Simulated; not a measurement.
## CdSe under strain: Field gradients at the nuclei

The cell is a COD entry, relaxed with PBE at fixed cell and then changed (z stretched by 2 %, ions relaxed).

```yaml
crystal:
  lattice:
    - [4.29900, 0.00000, 0.00000]
    - [-2.14950, 3.72304, 0.00000]
    - [0.00000, 0.00000, 7.15020]
  atoms:
    - { symbol: Cd, position: [0.33333, 0.66667, 0.00268] }
    - { symbol: Cd, position: [0.66667, 0.33333, 0.50268] }
    - { symbol: Se, position: [0.33333, 0.66667, 0.37411] }
    - { symbol: Se, position: [0.66667, 0.33333, 0.87411] }
```

Sites (sets of like atoms) are named by element and the number of their first atom in this list.

Computed with an electronic-structure code: DFT, PBE, plane waves and PAW, scalar-relativistic, 420 eV cutoff, Γ-centred 12×12×6 k-points, Fermi–Dirac smearing 0.02 eV.

C_Q = eQV_zz/h, which is 24.18 MHz for Q = 1 b and V_zz = 10²¹ V/m²; η = (V_xx − V_yy)/V_zz.

| site | atoms (order as listed) | first shell | V_xx, V_yy, V_zz (10²¹ V/m²) | η | C_Q (MHz) |
| --- | --- | --- | --- | --- | --- |
| Cd | 1, 2 | 4 Se at 2.65–2.66 Å | -0.054, -0.054, 0.11 | 0.00 | – |
| Se | 3, 4 | 4 Cd at 2.65–2.66 Å | -0.77, -0.77, 1.55 | 0.00 | – |

An axis of threefold or higher order runs through Cd and Se, so V_zz lies along it and η is zero.

Cd, Se have no stable isotope with a ground-state quadrupole moment in the table, so no C_Q is given.

Without spin–orbit coupling (the program notes it for Cd) the gradients can shift by some per cent, and by up to a factor of two, as the program warns.

The relaxation (3 steps) took 50 s of wall time (48 s of CPU time) and 0.65 GiB at its peak, on 1 thread of Intel Xeon Platinum 8375C CPU @ 2.90GHz (Ice Lake) (x86_64; 16 cores open to the job, memory cap 3.0 GiB, no GPU), a shared host with a load of 0.3 a core.
